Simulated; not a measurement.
# What a trial cell of Be3SiAu3 relaxes into

The calculation used DFT PBE, scalar-relativistic, plane waves, PAW. Cutoff 420 eV, Γ-centred k mesh, Gaussian smearing, no spin polarisation in the final step.

The start puts Be3SiAu3 on the sites of a reported Ca3PCl3 cell (Pm-3m, No. 221), with Si in place of P, Be in place of Ca, Au in place of Cl, at a guessed volume.

```yaml
crystal:
  lattice:
    - [4.61121, 0.00000, 0.00000]
    - [0.00000, 4.61121, 0.00000]
    - [0.00000, 0.00000, 4.61121]
  atoms:
    - { symbol: Be, position: [0.50000, 0.00000, 0.00000] }
    - { symbol: Be, position: [0.00000, 0.50000, 0.00000] }
    - { symbol: Be, position: [0.00000, 0.00000, 0.50000] }
    - { symbol: Si, position: [0.00000, 0.00000, 0.00000] }
    - { symbol: Au, position: [0.00000, 0.50000, 0.50000] }
    - { symbol: Au, position: [0.50000, 0.00000, 0.50000] }
    - { symbol: Au, position: [0.50000, 0.50000, 0.00000] }
```

Cell and atoms relax at zero pressure; the relaxation can't lower the symmetry of the start. After a coarse first stage the cell is made exact in the group found at 0.06 Å.

The zero of energy is the elements' standard structures at the same level; no fitted shifts are applied.

Task: Which crystal results?

Result: It keeps Pm-3m (No. 221). Conventional cell: a = 4.762 Å. Around Be lie 2 Si at 2.38 Å and 4 Au at 2.38 Å; Si has 6 Be at 2.38 Å; Au has 4 Be at 2.38 Å.

```cif
data_structure
_symmetry_space_group_name_H-M 'Pm-3m'
_symmetry_Int_Tables_number 221
_cell_length_a 4.7623
_cell_length_b 4.7623
_cell_length_c 4.7623
_cell_angle_alpha 90.000
_cell_angle_beta 90.000
_cell_angle_gamma 90.000
_cell_volume 108.01
loop_
_atom_site_label
_atom_site_type_symbol
_atom_site_symmetry_multiplicity
_atom_site_Wyckoff_symbol
_atom_site_fract_x
_atom_site_fract_y
_atom_site_fract_z
_atom_site_occupancy
Be1 Be 3 d 0.50000 0.00000 0.00000 1
Si1 Si 1 a 0.00000 0.00000 0.00000 1
Au1 Au 3 c 0.00000 0.50000 0.50000 1
```

Task: What are its volume, energy, density and gap?

Result: The volume per atom is 15.43 Å³ and the density is 9.93 g/cm³. The energy over the elements is 0.35 eV/atom and the gap on the 8×8×8 mesh is 0 eV (a metal).

The final run used a 8×8×8 mesh on its 7-atom cell and 0.10 eV smearing. The k mesh leaves about 4 meV/atom of noise in metals. Spin–orbit coupling is left out. A structure relaxed within its symmetry needn't be a true minimum.

Cost: 3 runs of about 0.74 core-minutes in all, on Arm Neoverse V1 (shared hosts).